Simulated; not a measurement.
## Relaxing Sr₂BiAs₃

Computed with DFT PBE, scalar-relativistic, plane waves, PAW. Cutoff 420 eV, Γ-centred k mesh, Gaussian smearing, no spin polarisation in the final step.

A relaxed cell is given with its space group left out.

```
Sr Bi As
1.0
     6.03608    0.00000    0.00000
    -3.01804    5.22740    0.00000
     0.00000    0.00000    5.31729
Sr Bi As
2 1 3
Direct
  0.33333 0.66667 0.00000
  0.66667 0.33333 0.00000
  0.00000 0.00000 0.00000
  0.50000 0.00000 0.50000
  0.50000 0.50000 0.50000
  0.00000 0.50000 0.50000
```

Formation energies are uncorrected and refer to the elements' standard structures at the same level.

Q: What space group does it have?

A: P6/mmm (No. 191). Conventional cell: a = 6.036 Å, c = 5.317 Å. Around Sr lie 6 As at 3.18 Å, 3 Bi at 3.48 Å and 3 Sr at 3.48 Å; Bi has 6 Sr at 3.48 Å (next As at 4.02 Å); As has 4 As at 3.02 Å and 4 Sr at 3.18 Å.

Q: What is its formation energy per atom?

A: -0.33 eV/atom.

Q: Is it a metal?

A: Yes, bands cross the Fermi level on the 6×6×8 mesh.

The final run used a 6×6×8 mesh on its 6-atom cell and 0.10 eV smearing. For metals, differences of a few meV/atom aren't resolved. Spin–orbit coupling is left out. The cell came from a trial start, so Sr₂BiAs₃ may not exist in this structure.

Cost: 3 runs of about 2.2 core-minutes in all, on Oxide Virtual Turin-like Processor (Zen 5) (shared hosts).